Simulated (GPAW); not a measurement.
The system is CuO.

```
Cu O
1.0
     3.17953    0.00000    0.00000
    -1.58977    2.75356    0.00000
     0.00000    0.00000    4.43149
Cu O
2 2
Direct
  0.00000 0.00000 0.00000
  0.00000 0.00000 0.50000
  0.33333 0.66667 0.25000
  0.66667 0.33333 0.75000
```

Measurements of this composition are mostly on another form, of space group No. 15.

Base run:

| Quantity | Value |
| --- | --- |
| Program | GPAW 26.7.0 |
| Functional | PBEsol |
| Potentials or basis | PAW data sets generated in the run's folder for this functional |
| Cutoff | 800 eV |
| Basis | pw |
| k mesh | 7 × 7 × 5 |
| Occupations | fermi-dirac, width 0.05 eV |
| Spin | no spin polarisation |
| Hubbard terms | Cu d U = 1 eV |

Its results: pressure -1.4 GPa.

**Question.** After a change of settings the same cell gave: pressure -3.2 GPa. Which change was it?
A. hubbard terms from Cu d U = 1 eV to Cu d U = 8 eV
B. hubbard terms from Cu d U = 1 eV to Cu d U = 5 eV
C. hubbard terms from Cu d U = 1 eV to none

**Answer.** B.

Caveats: with this Cu data set, volumes or pressures lay over 1.5 % or 2 GPa off other programs in two to four cells of ten; the run has no spin polarisation; U without spin polarisation on a metal has little footing.

Wall times with 4 atoms in the input: PBEsol band structure, 2.4 min; PBEsol+U band structure (7 runs), 2.3 to 2.5 min each. They ran on one thread of Arm Neoverse V1. Each time covers all that its run computed. The hosts were shared with other jobs.
